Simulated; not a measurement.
**Orbital-resolved density of states of TiTe**

```yaml
crystal:
  lattice:
    - [3.63259, 0.00000, 0.00000]
    - [-1.81629, 3.14591, 0.00000]
    - [0.00000, 0.00000, 8.93637]
  atoms:
    - { symbol: Ti, position: [0.33333, 0.66667, 0.03535] }
    - { symbol: Ti, position: [0.66667, 0.33333, 0.53535] }
    - { symbol: Te, position: [0.33333, 0.66667, 0.34065] }
    - { symbol: Te, position: [0.66667, 0.33333, 0.84065] }
```

Atoms are numbered in the order listed.

The structure comes from a relaxation in the same program, started in the wurtzite type, and has space group P6_3mc. Whether it is a known phase or the ground state wasn't checked.

Spin–orbit coupling is left out, though it moves levels of the heavy atoms by tenths of an eV or more.

The calculation used an electronic-structure code, DFT, PBE, all-electron LAPW, scalar-relativistic.

The runs use a Γ-centred 8×8×5 k mesh, Fermi–Dirac smearing of 0.05 eV, basis error target 1 meV/atom, no spin polarisation.

States per eV for one atom of each kind, in 0.4 eV bins named by their centres, from the Fermi level, projected on a minimal set of Löwdin-orthogonalised atomic shells; orbitals are real harmonics on the Cartesian axes, equal curves share a column, and empty bins are left out, as is all above 1.6 eV, near the top of the computed bands.

Ti1 3d:

```
# E all dz2 dxz=dyz dx2-y2=dxy
-12.3 0.01 0.01 0.00 0.00
-11.9 0.02 0.01 0.01 0.00
-11.5 0.05 0.01 0.01 0.00
-11.1 0.12 0.02 0.03 0.01
-10.7 0.02 0.00 0.01 0.00
-5.1 0.07 0.02 0.02 0.01
-4.7 0.25 0.07 0.05 0.04
-4.3 0.17 0.07 0.03 0.02
-3.9 0.21 0.09 0.03 0.03
-3.5 0.36 0.11 0.06 0.06
-3.1 0.30 0.10 0.04 0.05
-2.7 0.19 0.02 0.05 0.03
-2.3 0.27 0.02 0.09 0.03
-1.9 0.45 0.02 0.17 0.05
-1.5 0.49 0.02 0.16 0.08
-1.1 0.39 0.00 0.09 0.10
-0.7 0.72 0.18 0.09 0.18
-0.3 3.14 1.07 0.35 0.69
0.1 2.58 0.43 0.63 0.45
0.5 2.07 0.17 0.54 0.41
0.9 2.20 0.05 0.50 0.57
1.3 2.25 0.35 0.33 0.62
```

Te3 5p:

```
# E all pz px=py
-12.3 0.01 0.00 0.01
-11.9 0.03 0.00 0.02
-11.5 0.04 0.00 0.02
-11.1 0.04 0.00 0.02
-5.5 0.07 0.07 0.00
-5.1 0.70 0.20 0.25
-4.7 1.78 0.45 0.67
-4.3 0.79 0.42 0.19
-3.9 0.87 0.58 0.15
-3.5 1.53 0.93 0.30
-3.1 1.18 0.68 0.25
-2.7 0.70 0.16 0.27
-2.3 0.73 0.07 0.33
-1.9 0.91 0.02 0.45
-1.5 0.79 0.01 0.39
-1.1 0.44 0.00 0.22
-0.7 0.10 0.02 0.04
-0.3 0.21 0.11 0.05
0.1 0.11 0.04 0.03
0.5 0.12 0.04 0.04
0.9 0.07 0.01 0.03
1.3 0.16 0.01 0.07
```

Ti1 4s:

```
# E all
-12.7 0.02
-12.3 0.12
-11.9 0.11
-11.5 0.10
-11.1 0.09
-10.7 0.01
-5.5 0.03
-5.1 0.12
-4.7 0.24
-4.3 0.12
-3.9 0.07
-3.5 0.09
-3.1 0.03
-2.7 0.02
-2.3 0.01
-1.9 0.01
-1.5 0.01
-0.7 0.05
-0.3 0.33
0.1 0.11
0.5 0.04
0.9 0.01
1.3 0.01
```

Te3 5s:

```
# E all
-12.7 0.05
-12.3 0.41
-11.9 0.65
-11.5 0.89
-11.1 1.84
-10.7 0.32
-5.1 0.01
-4.7 0.04
-4.3 0.04
-3.9 0.02
-3.5 0.02
-3.1 0.03
-2.7 0.02
-2.3 0.01
-1.9 0.01
-1.5 0.01
-0.3 0.03
0.1 0.02
0.5 0.01
0.9 0.01
1.3 0.03
```

Time and hardware: the run behind this (4 atoms in its input) took 2 min on one thread (processor not recorded). Launch command: `dft run input.yaml --threads 1 --pin off --max-ram 3072MiB --backend cpu --events-out ev --progress --plain --runs-dir out`. The program was a development build.
